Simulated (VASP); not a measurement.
The system is CaBeBC.

```xyz
4
Lattice="3.3087 0.0000 0.0000 -1.6544 2.8654 0.0000 0.0000 0.0000 5.1304" Properties=species:S:1:pos:R:3 pbc="T T T"
Ca    0.0000    1.9103    2.7117
Be    0.0000    0.0000    5.0213
B     1.6544    0.9551    0.7594
C     1.6544    0.9551    4.4549
```

The cell was built by a generator and needn't be a form met in nature.

- Program: VASP 6.6.1
- Task: relaxation of cell and atoms
- Functional: PBEsol
- Potentials or basis: VASP PAW PBE potentials, release 64 (Ca_sv, Be, B, C)
- Cutoff: 600 eV
- k mesh: 7 × 7 × 4
- Occupations: fermi-dirac, width 0.05 eV
- Spin: no spin polarisation

At the start: pressure -2.1 GPa; volume 12.16 Å³/atom.

Problem. How do energy, volume and symmetry change on relaxing?

Solution. Over 12 steps the energy falls by 2.2 meV/atom and the volume is 11.88 Å³/atom (-2.3 %); space group P3m1 (No. 156, to 0.05 Å).

The path:
| step | energy change (eV) | largest force (eV/Å) | pressure (GPa) | volume (Å³) |
| --- | --- | --- | --- | --- |
| 1 | 0.0000 | 0.1217 | -2.09 | 48.64 |
| 2 | -0.0084 | 0.0336 | 0.00 | 47.53 |
| 3 | -0.0084 | 0.0312 | 0.07 | 47.50 |
| 4 | -0.0084 | 0.1200 | -0.16 | 47.52 |
| 5 | -0.0085 | 0.0312 | -0.02 | 47.50 |
| 6 | -0.0086 | 0.0212 | -0.01 | 47.51 |
| 7 | -0.0086 | 0.0135 | 0.00 | 47.51 |
| 8 | -0.0086 | 0.0129 | 0.00 | 47.51 |
| 9 | -0.0086 | 0.0206 | 0.03 | 47.51 |
| 10 | -0.0086 | 0.0144 | 0.01 | 47.51 |
| 11 | -0.0086 | 0.0073 | 0.01 | 47.51 |
| 12 | -0.0086 | 0.0045 | 0.01 | 47.51 |

Final structure:
```
Ca Be B C
1.0
     3.28075    0.00000    0.00000
    -1.64037    2.84120    0.00000
     0.00000    0.00000    5.09721
Ca Be B C
1 1 1 1
Direct
  0.33333 0.66667 0.52995
  0.00000 0.00000 0.97728
  0.66667 0.33333 0.14908
  0.66667 0.33333 0.86732
```

Caveat: the PAW data sets were made with another functional, which shifts forces and pressure a little.

Run time: the PBEsol cell relaxation behind this (4 atoms in its input) needed 3.5 min (wall time) on one MPI rank of Intel Xeon Platinum 8488C (Sapphire Rapids). Launch command: `mpirun -np 1 vasp_std > vasp.out`. The host was shared, so the time is rough.
